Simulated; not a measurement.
**CsTi under changes of volume**

One of the cells (31.387 Å³/atom); the others are scaled copies at fixed shape and fractional positions:

```xyz
2
Lattice="0.0000 3.1544 3.1544 3.1544 0.0000 3.1544 3.1544 3.1544 0.0000" Properties=species:S:1:pos:R:3 pbc="T T T"
Cs    3.1544    3.1544    3.1544
Ti    0.0000    0.0000    0.0000
```

The cell was built by a generator and needn't be a form met in nature.

```yaml
Program: an electronic-structure code
Functional: PBE
Potentials_or_basis: all-electron LAPW, scalar-relativistic
Cutoff: 186 eV (chosen from the basis error)
Basis_error_allowed: 0.0005 eV/atom
k_mesh: 7 × 7 × 7
Occupations: fermi-dirac, width 0.05 eV
Spin: no spin polarisation
```

```tsv
volume (Å³/atom)	energy over the lowest point (meV/atom)	pressure (GPa)
29.503	?	?
30.131	59.94	3.8
30.759	45.75	3.5
31.387	32.82	3.2
32.014	20.97	2.9
32.642	10.07	2.7
33.270	0.00	2.5
```

Problem. What does the run at 29.503 Å³/atom give?

Solution. Energy over the lowest point 75.53 meV/atom; pressure 4.1 GPa.

Worked out: A Birch-Murnaghan fit of order 3 (a polynomial in V^(-2/3)) to the other rows has no minimum within the range. It gives 75.54 meV/atom at 29.503 Å³/atom, against the run's 75.53, and -dE/dV = 4.2 GPa, against 4.1.

Energies are extrapolated to zero smearing.

Cost: 7 timed runs behind this (PBE single point; inputs of 2 atoms) needed 6.5 to 7.2 s of wall time each (median 6.9 s), on one thread of Arm Neoverse V2. Launch command: `dft run input.yaml --threads 1 --pin off --max-ram 3072MiB --backend cpu --events-out ev --progress --plain --runs-dir out`. The hosts were shared, and the program was a development build.
